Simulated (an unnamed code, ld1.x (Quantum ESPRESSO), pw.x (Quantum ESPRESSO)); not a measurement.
**cerium: does the TM potential hold in the solid?**

ld1.x (Quantum ESPRESSO) 7.5 input, shortened:

```
&input
   title='Ce', zed=58., rel=1, dft='PBESOL', iswitch=3,
   config='[Xe] 4f1 5d1 6s2 6p0'
 /
 &inputp
   pseudotype=2, tm=.true., lloc=0,
   nlcc=.false.
 /
4
6P  2  1   0.00   0.00  4.20  4.20  0.0
5D  3  2   1.00   0.00  3.54  3.54  0.0
4F  4  3   1.00   0.00  1.80  1.80  0.0
6S  1  0   2.00   0.00  3.05  3.05  0.0
 &test
   configts(1)='4f1 5d1 6s2 6p0'
 /
```

Crystal test: sc Ce in pw.x 7.5, no spin, 11³ k-points, Fermi–Dirac smearing 0.01 Ry, cutoffs 145/580 Ry. The reference is all-electron LAPW (unnamed code) with the same functional, mesh and smearing; V0 and B0 come from Birch–Murnaghan fits to the pressures at five volumes. Errors are pseudo minus all-electron; Δ is the rms difference of the E(V) curves that follow from these fits, minima aligned, over ±6 % about the mean V0. Mesh and smearing are coarse, so the numbers serve the comparison and aren't converged zero-temperature values; the lattice is a test structure that the element need not adopt. Spin polarisation and strong correlation are left out, which matters for this element.

| V (Å³/atom) | P all-electron (GPa) | P pseudo (GPa) |
| --- | --- | --- |
| 22.282 | 2.19 | -9.93 |
| 22.869 | 0.20 | -10.12 |
| 23.455 | -1.40 | -10.29 |
| 24.041 | -2.68 | -10.44 |
| 24.628 | -3.72 | -10.58 |

All-electron: a0 = 2.841 Å (V0 = 22.94 Å³/atom), B0 = 68.0 GPa.

Pseudopotential: mean pressure error (GPa): -9.19. The pressure does not cross zero within the volumes sampled, so no fit is given. The largest radius (4.20 bohr) exceeds half the bond length (2.70 bohr), so the spheres overlap, which is one possible source of error among others. This is a poor potential for the solid. Atomic configuration tests: 1 of 7 tests not solved or not reliable. The logarithmic derivative shows an extra or strongly shifted pseudo pole above the reference energy (s near 1.55 Ry).

At the middle volume, how do free energy and pressure move when the wave cutoff is lowered (ecutrho kept at four times it)?

```tsv
cutoff (Ry)	shift of F (meV/atom)	shift of P (GPa)
65	+1897.8	+1.70
87	+448.2	-17.40
116	+10.3	-0.90
```

The run at the middle volume (56 k-points, 14 iterations) took about 52 s on one core of a shared host (Neoverse-V1, 32 threads, 247 GiB, load 26).
